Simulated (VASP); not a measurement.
Write the native input for VASP 6.6.1 that does the following.

- Task: single point
- Functional: PBE
- Dispersion: D3(BJ)
- Potentials or basis: VASP PAW PBE potentials, release 64 (Pt, Se)
- Cutoff: 520 eV
- k mesh: 9 × 9 × 1
- Occupations: gaussian, width 0.05 eV
- Spin: no spin polarisation
- Dipole correction: yes
- Further INCAR settings: ALGO = Fast; EDIFF = 1e-06; NBANDS = 31

The structure of PtSe2 lies in POSCAR:

```
PtSe2
1.0
    3.7061792354      0.0000000000      0.0000000000
   -1.8530896177      3.2096453688      0.0000000000
    0.0000000000      0.0000000000     22.8002039936
Pt Se
2 4
Direct
    0.0000000000      0.0000000000      0.2554824071
    0.0000000000      1.0000000000      0.5212739763
    0.3333333333      0.6666666667      0.3135981590
    0.6666666667      0.3333333333      0.1973666552
    0.3333333333      1.6666666667      0.5793897281
    0.6666666667      1.3333333333      0.4631582244
```

The cell was built by a generator and needn't be a form met in nature.

One way to write it, as run:

INCAR

```
SYSTEM = PtSe2
PREC = Accurate
ENCUT = 520
EDIFF = 1E-6
ISMEAR = 0
SIGMA = 0.05
LREAL = .FALSE.
LASPH = .TRUE.
NELM = 100
ALGO = Fast
ISIF = 2
LWAVE = .FALSE.
LCHARG = .FALSE.
LDIPOL = .TRUE.
IDIPOL = 3
DIPOL = 0.5 0.5 0.388
GGA = PE
IVDW = 12
NBANDS = 31
```

KPOINTS

```
Automatic mesh
0
G
  9 9 1
  0 0 0
```

Potentials or basis: VASP PAW PBE potentials, release 64 (Pt, Se).

The run is started by

```sh
$ cat potpaw_PBE.64/Pt/POTCAR potpaw_PBE.64/Se/POTCAR > POTCAR
$ mpirun -np 1 vasp_std > vasp.out
```

Results of the run:

```yaml
Largest_force: 0.102 eV/Å
Band_gap_on_the_k_mesh: 0.98 eV, indirect (least direct gap 1.19 eV)
Dispersion_energy_per_atom: -0.347 eV
```

Caveat: spin-orbit coupling is left out, which moves the levels of the heavy elements.

It took 2.9 min on 1 thread of AMD EPYC 7R43 64-Core Processor (Zen 3), with other jobs on the host, peak memory 0.37 GiB.
